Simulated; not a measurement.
Level of theory: DFT PBE, scalar-relativistic, plane waves, PAW. Settings: cutoff 420 eV, Γ-centred meshes spaced at most about 0.3 Å⁻¹, and about 0.25 Å⁻¹ or finer for metals (2π included), Gaussian smearing. No spin polarisation.

All energies are static (0 K, no zero-point motion).

**Question.** Order these relaxed structures of TeF by energy, lowest first, with the energy over the lowest of them.
1.

```
Te F
1.0
     3.26458    0.00000    0.00000
     0.00000    3.26458    0.00000
     0.00000    0.00000    3.26458
Te F
1 1
Direct
  0.00000 0.00000 0.00000
  0.50000 0.50000 0.50000
```

2.

```
Te F
1.0
     0.00000    3.34220    3.34220
     3.34220    0.00000    3.34220
     3.34220    3.34220    0.00000
Te F
2 2
Cartesian
  5.0133 5.0133 5.0133
  3.3422 3.3422 3.3422
  1.6711 1.6711 1.6711
  0.0000 0.0000 0.0000
```

3.

```
Te F
1.0
    -2.50966    2.50966    2.15281
     2.50966   -2.50966    2.15281
     2.50966    2.50966   -2.15281
Te F
1 1
Direct
  0.00000 0.00000 0.00000
  0.50000 0.50000 0.00000
```

**Answer.** 2 (0 meV/atom), 1 (207 meV/atom), 3 (263 meV/atom). Forms: cell 2 Fd-3m; cell 1 caesium chloride type, Pm-3m; cell 3 I4/mmm. Counting F atoms around Te (those within 1.25 times the shortest such distance or 1.15 times the sum of covalent radii; a plus sign parts nearer from farther groups; the shortest distance is added where it exceeds 1.18 times the sum of covalent radii): cell 2 has Te 4+6 from 2.9 Å; cell 1 has Te 8 from 2.8 Å; cell 3 has Te 2. Cell 2 holds Te–Te bonds in all directions (shortest 2.89 Å) (bonds between like non-metal atoms; other contacts aren't counted). All come from invented guesses. The lowest form computed isn't among them: it has space group P4/mmm (No. 123), 23.1 Å³/atom and lies 168 meV/atom below the best shown.

Weakly bound directions are ill-defined at this level, which has no dispersion term (I4/mmm), and this can change margins and order among such cells. These runs have no spin–orbit coupling, which can matter for Te. In Pm-3m, I4/mmm an odd number of electrons in the primitive cell allows no gap without spin; a larger cell or a magnetic state could open one. Cells relaxed within their symmetry can be saddle points. Some structure types and database cells were kept out of the candidates from the start, so a known form may be missing.
